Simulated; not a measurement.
The calculation used DFT PBE, scalar-relativistic, plane waves, PAW. Settings: cutoff 420 eV, Γ-centred meshes spaced at most about 0.3 Å⁻¹ (2π included), Gaussian smearing. No spin polarisation in the final relaxations.

Temperature and zero-point effects are left out. All come from trial cells, and lower structures may exist.

**Question.** Order these relaxed structures of Y3ScO6 by energy, lowest first, with the energy over the lowest of them.
A.

```
CELL_PARAMETERS angstrom
3.61067 0.00000 0.00000
-1.80534 3.12694 0.00000
0.00000 0.00000 11.64246
ATOMIC_POSITIONS crystal
Y 0.66667 0.33333 0.37166
Y 0.66667 0.33333 0.88841
Y 0.33333 0.66667 0.62852
Sc 0.33333 0.66667 0.13114
O 0.66667 0.33333 0.16712
O 0.66667 0.33333 0.67690
O 0.33333 0.66667 0.31121
O 0.33333 0.66667 0.82700
O 0.00000 0.00000 0.00642
O 0.00000 0.00000 0.49164
```

B.

```
CELL_PARAMETERS angstrom
1.81711 1.04911 12.10918
-1.81711 1.04911 12.10918
0.00000 -2.09821 12.10918
ATOMIC_POSITIONS crystal
Y 0.83942 0.83942 0.83942
Y 0.67462 0.67462 0.67462
Y 0.09080 0.09080 0.09080
Sc 0.25228 0.25228 0.25228
O 0.91070 0.91070 0.91070
O 0.74341 0.74341 0.74341
O 0.19291 0.19291 0.19291
O 0.02844 0.02844 0.02844
O 0.30632 0.30632 0.30632
O 0.46921 0.46921 0.46921
```

**Answer.** B (0 meV/atom), A (29 meV/atom). Forms: B R3m; A P3m1. Counting O atoms around Sc and Y (those within 1.25 times the shortest such distance or 1.15 times the sum of covalent radii; a plus sign parts nearer from farther groups; a slash parts the counts of unlike sites): B has Y 3+4/4+3, Sc 5; A has Y 3+4/4+3/7, Sc 4+3.

Cells relaxed within their symmetry can be saddle points. The R3m cell of Y3ScO6 came from shaking the P3m1 one. Some candidate types were left out of the draw beforehand, so a known form may be missing.

Of two of the runs behind this (PBE cell relaxation; inputs of 10 atoms), the shorter needed 23 s of wall time and the longer 32 s, on 4 threads of Intel Xeon at 2.7 GHz. Launch command: `dft run input.yaml --threads 4 --pin off --max-ram 8192MiB --backend cpu --events-out ev --progress --plain --runs-dir out`. The hosts were shared, so the times are rough. The program was a development build.
